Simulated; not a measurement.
Theory: DFT PBE, scalar-relativistic, plane waves, PAW. Settings: cutoff 420 eV, Γ-centred meshes spaced at most about 0.3 Å⁻¹, and about 0.25 Å⁻¹ or finer for metals (2π included), Gaussian smearing. No spin polarisation.

Each guess is relaxed in cell and atoms at zero pressure, on a coarse mesh first where it starts far from rest and then on a converged one. The steps can't lower the symmetry of the start, but it can rise. Energies are static (0 K, no zero-point motion).

Two unrelaxed guesses for SiGe2:

A.

Space group Fm-3m (No. 225). a = 5.064 Å, b = 5.064 Å, c = 5.064 Å, α = 90.00°, β = 90.00°, γ = 90.00°
```csv
atom,site,symmetry,x,y,z
Si,4a,m-3m,0.0000,0.0000,0.0000
Ge,8c,-43m,0.2500,0.7500,0.7500
```

B.

Space group P6/mmm (No. 191). a = 3.094 Å, b = 3.094 Å, c = 6.368 Å, α = 90.00°, β = 90.00°, γ = 120.00°
| atom | site | symmetry | x | y | z |
| --- | --- | --- | --- | --- | --- |
| Si | 1a | 6/mmm | 0.0000 | 0.0000 | 0.0000 |
| Ge | 2e | 6mm | 0.0000 | 0.0000 | 0.3494 |

Question: Do they relax into the same structure? If not, which is lower?

Answer: No. B ends lower, by 75 meV/atom. A: Fm-3m at 10.8 Å³/atom → Fm-3m (fluorite type) at 20.1 Å³/atom; B: P6/mmm at 17.6 Å³/atom → P6/mmm at 17.9 Å³/atom. Counting Ge atoms around Si (those within 1.25 times the shortest such distance or 1.15 times the sum of covalent radii, 1.27 where that leaves under three), the end of A has Si 8 and the end of B has Si 2. End of A. Conventional cell: a = 6.221 Å. Si has 8 Ge at 2.69 Å; Ge has 4 Si at 2.69 Å and 6 Ge at 3.11 Å. End of B. Conventional cell: a = 2.811 Å, c = 7.868 Å. Around Si lie 2 Ge at 2.58 Å and 6 Si at 2.81 Å; Ge is surrounded by 1 Si at 2.58 Å and 7 Ge at 2.71–2.81 Å.

Ends held by symmetry can be saddle points. Neither end is the lowest form computed: that has Si and Ge ordered on diamond sites, space group Imma (No. 74) and lies 0.30 eV/atom below the better end. Even the lowest of the cells shown lies +0.31 eV/atom against the elements. Some types were kept out of the candidates beforehand, so the set may lack a known form.
